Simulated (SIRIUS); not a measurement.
# CuO (P-6m2) in SIRIUS: a series of runs, part 4 of 4

SIRIUS 7.12.0. Earlier steps stand in the parts before.

### 7 Equation of state, BLYP, 10.03 Å³/atom (volume scaled by 1.04)

File sirius.json:

```json
{
  "control": {
    "processing_unit": "cpu",
    "std_evp_solver_name": "lapack",
    "gen_evp_solver_name": "lapack",
    "verbosity": 2,
    "print_forces": false,
    "ortho_rf": true,
    "use_second_variation": true,
    "rmt_max": 3.0,
    "num_bands_to_print": 22,
    "save_wf": true
  },
  "parameters": {
    "electronic_structure_method": "full_potential_lapwlo",
    "xc_functionals": ["XC_GGA_X_B88", "XC_GGA_C_LYP"],
    "core_relativity": "dirac",
    "valence_relativity": "iora",
    "num_fv_states": 22,
    "smearing": "fermi_dirac",
    "smearing_width": 0.0018374661,
    "pw_cutoff": 24,
    "gk_cutoff": 4.62,
    "lmax_apw": 12,
    "lmax_rho": 8,
    "lmax_pot": 8,
    "num_mag_dims": 0,
    "auto_rmt": 0,
    "ngridk": [6, 6, 5],
    "shiftk": [0, 0, 0],
    "num_dft_iter": 80,
    "energy_tol": 1e-07,
    "density_tol": 1e-05,
    "use_symmetry": true
  },
  "settings": {"tol_ne": 1e-10},
  "iterative_solver": {"type": "exact"},
  "mixer": {"type": "anderson", "beta": 0.5, "max_history": 8},
  "unit_cell": {
    "lattice_vectors": [[5.4304104529, 0.0, 0.0], [-2.7152052169, 4.7028734077, 0.0], [0.0, 0.0, 5.2998115492]],
    "atom_types": ["Cu", "O"],
    "atom_files": {"Cu": "Cu.json", "O": "O.json"},
    "atoms": {"Cu": [[0.0, 0.0, 0.0]], "O": [[0.6666666667, 0.3333333333, 0.5]]}
  }
}
```

File Cu.json:

```json
{
  "name": "copper",
  "symbol": "Cu",
  "number": 29,
  "mass": 63.546,
  "rmin": 1e-06,
  "rmt": 2.34,
  "nrmt": 800,
  "rinf": 15.61,
  "core": "1s2s2p",
  "valence": [
    {"basis": [{"enu": 0.0, "dme": 0, "n": 0, "auto": 0}, {"enu": 0.0, "dme": 1, "n": 0, "auto": 0}]},
    {"l": 0, "n": 1, "basis": [{"enu": 0.1, "dme": 0, "n": 0, "auto": 0}]},
    {"l": 1, "n": 2, "basis": [{"enu": 0.1, "dme": 0, "n": 0, "auto": 0}]},
    {"l": 2, "n": 3, "basis": [{"enu": 0.1, "dme": 0, "n": 0, "auto": 0}]},
    {"l": 3, "n": 4, "basis": [{"enu": 0.1, "dme": 0, "n": 0, "auto": 0}]}
  ],
  "lo": [
    {"l": 0, "basis": [{"enu": 0.1, "dme": 0, "n": 0, "auto": 0}, {"enu": 0.1, "dme": 1, "n": 0, "auto": 0}]},
    {
      "l": 0,
      "basis": [{"enu": -3.9059, "dme": 0, "n": 3, "auto": 1}, {"enu": -3.9059, "dme": 1, "n": 3, "auto": 1}]
    },
    {"l": 0, "basis": [{"enu": -3.9059, "dme": 1, "n": 3, "auto": 1}, {"enu": 0.1, "dme": 0, "n": 0, "auto": 0}]},
    {"l": 0, "basis": [{"enu": 0.1, "dme": 0, "n": 0, "auto": 0}, {"enu": 3.0221, "dme": 0, "n": 0, "auto": 0}]},
    {"l": 1, "basis": [{"enu": 0.1, "dme": 0, "n": 0, "auto": 0}, {"enu": 0.1, "dme": 1, "n": 0, "auto": 0}]},
    {
      "l": 1,
      "basis": [{"enu": -2.3653, "dme": 0, "n": 3, "auto": 1}, {"enu": -2.3653, "dme": 1, "n": 3, "auto": 1}]
    },
    {"l": 1, "basis": [{"enu": -2.3653, "dme": 1, "n": 3, "auto": 1}, {"enu": 0.1, "dme": 0, "n": 0, "auto": 0}]},
    {"l": 1, "basis": [{"enu": 0.1, "dme": 0, "n": 0, "auto": 0}, {"enu": 3.4604, "dme": 0, "n": 0, "auto": 0}]},
    {"l": 2, "basis": [{"enu": 0.1, "dme": 0, "n": 0, "auto": 0}, {"enu": 0.1, "dme": 1, "n": 0, "auto": 0}]},
    {"l": 2, "basis": [{"enu": 0.1, "dme": 1, "n": 0, "auto": 0}, {"enu": 0.1, "dme": 2, "n": 0, "auto": 0}]},
    {"l": 2, "basis": [{"enu": 0.1, "dme": 0, "n": 0, "auto": 0}, {"enu": 2.949, "dme": 0, "n": 0, "auto": 0}]},
    {"l": 3, "basis": [{"enu": 0.1, "dme": 0, "n": 0, "auto": 0}, {"enu": 0.1, "dme": 1, "n": 0, "auto": 0}]},
    {"l": 3, "basis": [{"enu": 0.1, "dme": 0, "n": 0, "auto": 0}, {"enu": 3.2777, "dme": 0, "n": 0, "auto": 0}]}
  ],
  "free_atom": [... radial grid and density of the free atom, the start of the SCF ...]
}
```

File O.json:

```json
{
  "name": "oxygen",
  "symbol": "O",
  "number": 8,
  "mass": 15.9994,
  "rmin": 1e-06,
  "rmt": 1.56,
  "nrmt": 800,
  "rinf": 11.55,
  "core": "1s",
  "valence": [
    {"basis": [{"enu": 0.0, "dme": 0, "n": 0, "auto": 0}, {"enu": 0.0, "dme": 1, "n": 0, "auto": 0}]},
    {"l": 0, "n": 1, "basis": [{"enu": -0.1172, "dme": 0, "n": 0, "auto": 0}]},
    {"l": 1, "n": 2, "basis": [{"enu": 0.1, "dme": 0, "n": 0, "auto": 0}]},
    {"l": 2, "n": 3, "basis": [{"enu": 0.1, "dme": 0, "n": 0, "auto": 0}]},
    {"l": 3, "n": 4, "basis": [{"enu": 0.1, "dme": 0, "n": 0, "auto": 0}]}
  ],
  "lo": [
    {
      "l": 0,
      "basis": [{"enu": -0.1172, "dme": 0, "n": 0, "auto": 0}, {"enu": -0.1172, "dme": 1, "n": 0, "auto": 0}]
    },
    {
      "l": 0,
      "basis": [{"enu": -0.1172, "dme": 1, "n": 0, "auto": 0}, {"enu": -0.1172, "dme": 2, "n": 0, "auto": 0}]
    },
    {
      "l": 0,
      "basis": [{"enu": -0.1172, "dme": 0, "n": 0, "auto": 0}, {"enu": 4.8138, "dme": 0, "n": 0, "auto": 0}]
    },
    {"l": 1, "basis": [{"enu": 0.1, "dme": 0, "n": 0, "auto": 0}, {"enu": 0.1, "dme": 1, "n": 0, "auto": 0}]},
    {"l": 1, "basis": [{"enu": 0.1, "dme": 1, "n": 0, "auto": 0}, {"enu": 0.1, "dme": 2, "n": 0, "auto": 0}]},
    {"l": 1, "basis": [{"enu": 0.1, "dme": 0, "n": 0, "auto": 0}, {"enu": 5.7706, "dme": 0, "n": 0, "auto": 0}]},
    {"l": 2, "basis": [{"enu": 0.1, "dme": 0, "n": 0, "auto": 0}, {"enu": 0.1, "dme": 1, "n": 0, "auto": 0}]},
    {"l": 2, "basis": [{"enu": 0.1, "dme": 1, "n": 0, "auto": 0}, {"enu": 0.1, "dme": 2, "n": 0, "auto": 0}]},
    {"l": 2, "basis": [{"enu": 0.1, "dme": 0, "n": 0, "auto": 0}, {"enu": 6.5103, "dme": 0, "n": 0, "auto": 0}]},
    {"l": 3, "basis": [{"enu": 0.1, "dme": 0, "n": 0, "auto": 0}, {"enu": 0.1, "dme": 1, "n": 0, "auto": 0}]}
  ],
  "free_atom": [... radial grid and density of the free atom, the start of the SCF ...]
}
```

File sirius_start.json:

```json
{
  "control": {
    "processing_unit": "cpu",
    "std_evp_solver_name": "lapack",
    "gen_evp_solver_name": "lapack",
    "verbosity": 1,
    "print_forces": false,
    "ortho_rf": true,
    "use_second_variation": true,
    "rmt_max": 3.0,
    "num_bands_to_print": 22,
    "save_wf": false
  },
  "parameters": {
    "electronic_structure_method": "full_potential_lapwlo",
    "xc_functionals": ["XC_LDA_X", "XC_LDA_C_PW"],
    "core_relativity": "dirac",
    "valence_relativity": "iora",
    "num_fv_states": 22,
    "smearing": "fermi_dirac",
    "smearing_width": 0.0055123983,
    "pw_cutoff": 24,
    "gk_cutoff": 3.69,
    "lmax_apw": 12,
    "lmax_rho": 8,
    "lmax_pot": 8,
    "num_mag_dims": 0,
    "auto_rmt": 0,
    "ngridk": [2, 2, 2],
    "shiftk": [0, 0, 0],
    "num_dft_iter": 30,
    "energy_tol": 0.01,
    "density_tol": 0.05,
    "use_symmetry": true
  },
  "settings": {"tol_ne": 1e-10},
  "iterative_solver": {"type": "exact"},
  "mixer": {"type": "anderson", "beta": 0.5, "max_history": 8},
  "unit_cell": {
    "lattice_vectors": [[5.4304104529, 0.0, 0.0], [-2.7152052169, 4.7028734077, 0.0], [0.0, 0.0, 5.2998115492]],
    "atom_types": ["Cu", "O"],
    "atom_files": {"Cu": "Cu.json", "O": "O.json"},
    "atoms": {"Cu": [[0.0, 0.0, 0.0]], "O": [[0.6666666667, 0.3333333333, 0.5]]}
  }
}
```

The run is started by

```bash
$ OMP_NUM_THREADS=2 sirius.scf --input=sirius_start.json --output=start.json
$ OMP_NUM_THREADS=2 sirius.scf --input=sirius.json --output=output.json --task=1
```

Wall time 28 s (2 threads of Arm Neoverse V2, shared host); peak memory 0.45 GiB.

The run converged. Its results:

| Quantity | Value |
| --- | --- |
| Free energy | -47093.1072 eV |
| Band gap on the k mesh | none (metal or under the smearing width) |
| All electrons inside the program's atomic spheres | Cu 27.94; O 6.94 (radii Cu 2.34, O 1.56 bohr) |

Caveat: the k mesh is coarse (spacing up to 0.45 Å⁻¹), so the values aren't converged; an odd number of electrons without spin polarisation forces a metal; a magnetic or distorted state may lie lower; the run has no spin polarisation; semilocal functionals often make such compounds metallic where correlation or magnetic order opens a gap, which also shifts bond lengths.

### 8 Equation of state, BLYP, 10.22 Å³/atom (volume scaled by 1.06)

sirius.json: that of step 7 with these lines changed.

```diff
@@ -39,3 +39,3 @@
   "unit_cell": {
-    "lattice_vectors": [[5.4304104529, 0.0, 0.0], [-2.7152052169, 4.7028734077, 0.0], [0.0, 0.0, 5.2998115492]],
+    "lattice_vectors": [[5.464999987, 0.0, 0.0], [-2.732499984, 4.7328288231, 0.0], [0.0, 0.0, 5.3335692208]],
     "atom_types": ["Cu", "O"],
```

File Cu.json:

```json
{
  "name": "copper",
  "symbol": "Cu",
  "number": 29,
  "mass": 63.546,
  "rmin": 1e-06,
  "rmt": 2.34,
  "nrmt": 800,
  "rinf": 15.61,
  "core": "1s2s2p",
  "valence": [
    {"basis": [{"enu": -0.01, "dme": 0, "n": 0, "auto": 0}, {"enu": -0.01, "dme": 1, "n": 0, "auto": 0}]},
    {"l": 0, "n": 1, "basis": [{"enu": 0.09, "dme": 0, "n": 0, "auto": 0}]},
    {"l": 1, "n": 2, "basis": [{"enu": 0.09, "dme": 0, "n": 0, "auto": 0}]},
    {"l": 2, "n": 3, "basis": [{"enu": 0.09, "dme": 0, "n": 0, "auto": 0}]},
    {"l": 3, "n": 4, "basis": [{"enu": 0.09, "dme": 0, "n": 0, "auto": 0}]}
  ],
  "lo": [
    {"l": 0, "basis": [{"enu": 0.09, "dme": 0, "n": 0, "auto": 0}, {"enu": 0.09, "dme": 1, "n": 0, "auto": 0}]},
    {
      "l": 0,
      "basis": [{"enu": -3.9159, "dme": 0, "n": 3, "auto": 1}, {"enu": -3.9159, "dme": 1, "n": 3, "auto": 1}]
    },
    {
      "l": 0,
      "basis": [{"enu": -3.9159, "dme": 1, "n": 3, "auto": 1}, {"enu": 0.09, "dme": 0, "n": 0, "auto": 0}]
    },
    {"l": 0, "basis": [{"enu": 0.09, "dme": 0, "n": 0, "auto": 0}, {"enu": 3.0121, "dme": 0, "n": 0, "auto": 0}]},
    {"l": 1, "basis": [{"enu": 0.09, "dme": 0, "n": 0, "auto": 0}, {"enu": 0.09, "dme": 1, "n": 0, "auto": 0}]},
    {
      "l": 1,
      "basis": [{"enu": -2.3753, "dme": 0, "n": 3, "auto": 1}, {"enu": -2.3753, "dme": 1, "n": 3, "auto": 1}]
    },
    {
      "l": 1,
      "basis": [{"enu": -2.3753, "dme": 1, "n": 3, "auto": 1}, {"enu": 0.09, "dme": 0, "n": 0, "auto": 0}]
    },
    {"l": 1, "basis": [{"enu": 0.09, "dme": 0, "n": 0, "auto": 0}, {"enu": 3.4504, "dme": 0, "n": 0, "auto": 0}]},
    {"l": 2, "basis": [{"enu": 0.09, "dme": 0, "n": 0, "auto": 0}, {"enu": 0.09, "dme": 1, "n": 0, "auto": 0}]},
    {"l": 2, "basis": [{"enu": 0.09, "dme": 1, "n": 0, "auto": 0}, {"enu": 0.09, "dme": 2, "n": 0, "auto": 0}]},
    {"l": 2, "basis": [{"enu": 0.09, "dme": 0, "n": 0, "auto": 0}, {"enu": 2.939, "dme": 0, "n": 0, "auto": 0}]},
    {"l": 3, "basis": [{"enu": 0.09, "dme": 0, "n": 0, "auto": 0}, {"enu": 0.09, "dme": 1, "n": 0, "auto": 0}]},
    {"l": 3, "basis": [{"enu": 0.09, "dme": 0, "n": 0, "auto": 0}, {"enu": 3.2677, "dme": 0, "n": 0, "auto": 0}]}
  ],
  "free_atom": [... radial grid and density of the free atom, the start of the SCF ...]
}
```

File O.json:

```json
{
  "name": "oxygen",
  "symbol": "O",
  "number": 8,
  "mass": 15.9994,
  "rmin": 1e-06,
  "rmt": 1.56,
  "nrmt": 800,
  "rinf": 11.55,
  "core": "1s",
  "valence": [
    {"basis": [{"enu": -0.01, "dme": 0, "n": 0, "auto": 0}, {"enu": -0.01, "dme": 1, "n": 0, "auto": 0}]},
    {"l": 0, "n": 1, "basis": [{"enu": -0.1272, "dme": 0, "n": 0, "auto": 0}]},
    {"l": 1, "n": 2, "basis": [{"enu": 0.09, "dme": 0, "n": 0, "auto": 0}]},
    {"l": 2, "n": 3, "basis": [{"enu": 0.09, "dme": 0, "n": 0, "auto": 0}]},
    {"l": 3, "n": 4, "basis": [{"enu": 0.09, "dme": 0, "n": 0, "auto": 0}]}
  ],
  "lo": [
    {
      "l": 0,
      "basis": [{"enu": -0.1272, "dme": 0, "n": 0, "auto": 0}, {"enu": -0.1272, "dme": 1, "n": 0, "auto": 0}]
    },
    {
      "l": 0,
      "basis": [{"enu": -0.1272, "dme": 1, "n": 0, "auto": 0}, {"enu": -0.1272, "dme": 2, "n": 0, "auto": 0}]
    },
    {
      "l": 0,
      "basis": [{"enu": -0.1272, "dme": 0, "n": 0, "auto": 0}, {"enu": 4.8038, "dme": 0, "n": 0, "auto": 0}]
    },
    {"l": 1, "basis": [{"enu": 0.09, "dme": 0, "n": 0, "auto": 0}, {"enu": 0.09, "dme": 1, "n": 0, "auto": 0}]},
    {"l": 1, "basis": [{"enu": 0.09, "dme": 1, "n": 0, "auto": 0}, {"enu": 0.09, "dme": 2, "n": 0, "auto": 0}]},
    {"l": 1, "basis": [{"enu": 0.09, "dme": 0, "n": 0, "auto": 0}, {"enu": 5.7606, "dme": 0, "n": 0, "auto": 0}]},
    {"l": 2, "basis": [{"enu": 0.09, "dme": 0, "n": 0, "auto": 0}, {"enu": 0.09, "dme": 1, "n": 0, "auto": 0}]},
    {"l": 2, "basis": [{"enu": 0.09, "dme": 1, "n": 0, "auto": 0}, {"enu": 0.09, "dme": 2, "n": 0, "auto": 0}]},
    {"l": 2, "basis": [{"enu": 0.09, "dme": 0, "n": 0, "auto": 0}, {"enu": 6.5003, "dme": 0, "n": 0, "auto": 0}]},
    {"l": 3, "basis": [{"enu": 0.09, "dme": 0, "n": 0, "auto": 0}, {"enu": 0.09, "dme": 1, "n": 0, "auto": 0}]}
  ],
  "free_atom": [... radial grid and density of the free atom, the start of the SCF ...]
}
```

sirius_start.json: that of step 7 with these lines changed.

```diff
@@ -39,3 +39,3 @@
   "unit_cell": {
-    "lattice_vectors": [[5.4304104529, 0.0, 0.0], [-2.7152052169, 4.7028734077, 0.0], [0.0, 0.0, 5.2998115492]],
+    "lattice_vectors": [[5.464999987, 0.0, 0.0], [-2.732499984, 4.7328288231, 0.0], [0.0, 0.0, 5.3335692208]],
     "atom_types": ["Cu", "O"],
```

The run is started by

```bash
$ OMP_NUM_THREADS=2 sirius.scf --input=sirius_start.json --output=start.json
$ OMP_NUM_THREADS=2 sirius.scf --input=sirius.json --output=output.json --task=1
```

Wall time 28 s (2 threads of Arm Neoverse V2, shared host); peak memory 0.45 GiB.

Results (log left out):

```yaml
Free_energy: -47093.1035 eV
Band_gap_on_the_k_mesh: none (metal or under the smearing width)
All_electrons_inside_the_program's_atomic_spheres: Cu 27.92; O 6.93 (radii Cu 2.34, O 1.56 bohr)
```

Caveat: the k mesh is coarse (spacing up to 0.45 Å⁻¹), so the values aren't converged; an odd number of electrons without spin polarisation forces a metal; a magnetic or distorted state may lie lower; the run has no spin polarisation; semilocal functionals often make such compounds metallic where correlation or magnetic order opens a gap, which also shifts bond lengths.

### 9 Equation of state, BLYP

Potentials or basis: all-electron FP-LAPW, apw+lo standard.

This step only gathers the single runs of the series.

What came out:

```
Equilibrium volume                        : 10.03 Å³/atom
Bulk modulus at fixed shape and positions : 154 GPa
Pressure derivative of the bulk modulus   : 4.6 (rough: it moves with the points fitted)
```

Energy against volume, from the lowest point:
| volume (Å³/atom) | energy (meV/atom) |
| --- | --- |
| 9.064 | 53.62 |
| 9.257 | 32.91 |
| 9.450 | 17.89 |
| 9.643 | 7.70 |
| 9.836 | 1.89 |
| 10.028 | 0.00 |
| 10.221 | 1.84 |

Caveat: the k mesh is coarse (spacing up to 0.45 Å⁻¹), so the values aren't converged; the cell was scaled at fixed shape and fractional positions, which overstates the stiffness of a crystal with free parameters, most of all of layers and chains; the run has no spin polarisation.
